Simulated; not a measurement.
**Two states of CoCl$_{2}$**

```
Co Cl
1.0
     5.68985    0.00000    0.00000
     0.00000    5.68985    0.00000
     0.00000    0.00000    3.74023
Co Cl
2 4
Direct
  0.00000 0.00000 0.00000
  0.50000 0.50000 0.50000
  0.30400 0.30400 0.00000
  0.69600 0.69600 0.00000
  0.80400 0.19600 0.50000
  0.19600 0.80400 0.50000
```

Method: PBE; PAW, plane waves to 420 eV, 4×4×6 Γ-centred mesh, fermi-dirac occupations (width 0.1 eV), atoms fixed.

State A: Co1 up, Co2 up (collinear spin). State B: Co1 up, Co2 down (collinear spin).

Which state is lower, and how do they differ?

State B is lower by 17.9 meV an atom at zero smearing.

```json
{"state": "A", "free energy (meV/atom)": "18.3", "largest moment in a small sphere (μB)": "2.49", "net moment (μB/cell)": "5.93", "gap on mesh (eV)": "metal", "pressure (GPa)": "-0.9", "largest force (eV/Å)": "0.01"}
{"state": "B", "free energy (meV/atom)": "0.0", "largest moment in a small sphere (μB)": "2.40", "net moment (μB/cell)": "0.00", "gap on mesh (eV)": "0.16", "pressure (GPa)": "-1.1", "largest force (eV/Å)": "0.02"}
```

Origin: a known structure type with other elements, at an estimated volume, so it need not be a known compound. Caveats: semilocal functionals often miss the gap of such magnets; the gap is not wide against the smearing.

Cost: of two timed runs behind this (inputs of 6 atoms), the shorter took 58 s of wall time and the longer 79 s, on one thread (processor not recorded). The program was a development build.
